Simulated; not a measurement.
Level: PBE, no spin polarisation; 420 eV; 4×4×3 Γ-centred mesh; fermi-dirac occupations (width 0.1 eV); the program, fixed geometry.

Computed maps in the lattice plane spanned by a (left to right, 5.34 Å, 16 points from zero) and c (bottom to top, 7.20 Å, 22 points from zero), 85° apart, at height 0.618 along b. The fields are smooth PAW ones with compensation charges, not the true ones near nuclei.

Valence density. Digits on a logarithmic scale: 0 up to 0.03 e/Å³, each further digit a factor of 1.6, 9 from 1.3 e/Å³ up:
```
4322334443322345
9423333333443359
9944433335676579
9866543347999769
7577753358999955
3577756658999953
3456689976999753
3344489984677543
3333249953344333
4332234543223344
5432246775323456
6532357997533466
6532358998533466
5432347897532355
4333235665422234
3333333443222223
3333333332222344
5323334432223566
7432345553235799
8532356664335899
8532356664334799
6422345654323577
```

ELF. Ten even steps from '0' (0.02) to '9' (0.99):
```
0000111100000000
4000011100110004
9202100003565119
9125410026888508
0057620037757810
0267600007757840
0145208904888720
0012019920566310
1100004400011001
1110000000000001
1110025664100011
2100037887300122
2100037887400012
1000016787300011
0000002564100000
0000000111000000
0000000000000111
3000000000001465
6200001110003788
7400012221003788
7400012221002688
5200111110000466
```

Task: The cell is LiYbF2. Which atoms lie within 0.2 Å of this plane, and where (fractions of a and c)?

Result: Li at (0.41, 0.65), Li at (0.98, 0.85), F at (0.68, 0.75). The whole cell:
```
CELL_PARAMETERS angstrom
5.34308 0.00000 0.00000
2.67154 -5.11396 0.00000
0.61655 0.00000 -7.17710
ATOMIC_POSITIONS crystal
Li 0.40600 0.61800 0.64900
Li 0.97600 0.61800 0.85100
Li 0.59400 0.38200 0.35100
Li 0.02400 0.38200 0.14900
F 0.68200 0.63600 0.75000
F 0.31800 0.36400 0.25000
Yb 0.67540 0.17900 0.92870
Yb 0.14560 0.17900 0.57130
Yb 0.32460 0.82100 0.07130
Yb 0.85440 0.82100 0.42870
F 0.11600 0.76800 0.75000
F 0.88400 0.23200 0.25000
F 0.58100 0.27600 0.58400
F 0.14300 0.27600 0.91600
F 0.41900 0.72400 0.41600
F 0.85700 0.72400 0.08400
```

Origin: a known structure type with other elements, at an estimated volume, so it need not be a known compound. Caveats: no spin polarisation, so a magnetic state may lie lower; the k mesh is coarse if the cell is a metal; atoms or cell far from equilibrium; f levels without a U or exact exchange are poorly placed.

Run time: the run behind this (16 atoms in its input) took 22 s of wall time on one thread (processor not recorded). The program was a development build.
